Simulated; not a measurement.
Put AlGaN2 in Pna2_1 (No. 33): Al on 4a; Ga on 4a; N on 4a and 4a. The guess for AlGaN2 was proposed by analogy with related compounds.

Level of theory: DFT PBE, scalar-relativistic, plane waves, PAW. Cutoff 420 eV, Γ-centred mesh, Gaussian smearing, no spin polarisation.

Formation energies are uncorrected and refer to the elements' standard structures at the same level (N₂ as a molecule).

Q: Predict the relaxed structure.

A:

Space group Pna2_1 (No. 33). a = 5.495 Å, b = 6.340 Å, c = 5.142 Å, α = 90.00°, β = 90.00°, γ = 90.00°
| atom | site | symmetry | x | y | z |
| --- | --- | --- | --- | --- | --- |
| Al | 4a | 1 | 0.0821 | 0.1251 | 0.0007 |
| Ga | 4a | 1 | 0.0849 | 0.6248 | 0.0011 |
| N | 4a | 1 | 0.4113 | 0.1310 | 0.8863 |
| N | 4a | 1 | 0.9222 | 0.8809 | 0.8719 |

Al is surrounded by 4 N at 1.90–1.91 Å; Ga has 4 N at 1.97–1.98 Å; N on its first site has 2 Al at 1.90 Å and 2 Ga at 1.97–1.98 Å; around N on its second site lie 2 Al at 1.90–1.91 Å and 2 Ga at 1.97 Å. Another local minimum with the same sites may exist.

Q: And its energy and gap?

A: The energy over the elements is −0.903 eV/atom and the gap on the 4×4×6 mesh of the 16-atom cell is 2.86 eV. Whether it is stable depends on the other phases of the system, which aren't compared here.

The last run used Gaussian smearing of 0.02 eV. Kohn–Sham gaps at this level usually fall short of measured ones. A later test with randomly moved atoms came back to the same energy, though modes that don't fit the test's cell weren't probed.

Timing: of two of the runs behind this (PBE cell relaxation; inputs of 16 atoms), the shorter took 59 s of wall time and the longer 5.3 min, on one thread of Intel Xeon at 2.5 GHz (Skylake/Cascade Lake). Launch command: `dft run input.yaml --threads 1 --pin off --max-ram 2560MiB --backend cpu --events-out ev --progress --plain --runs-dir out`. The hosts were shared with other jobs. The program was a development build.
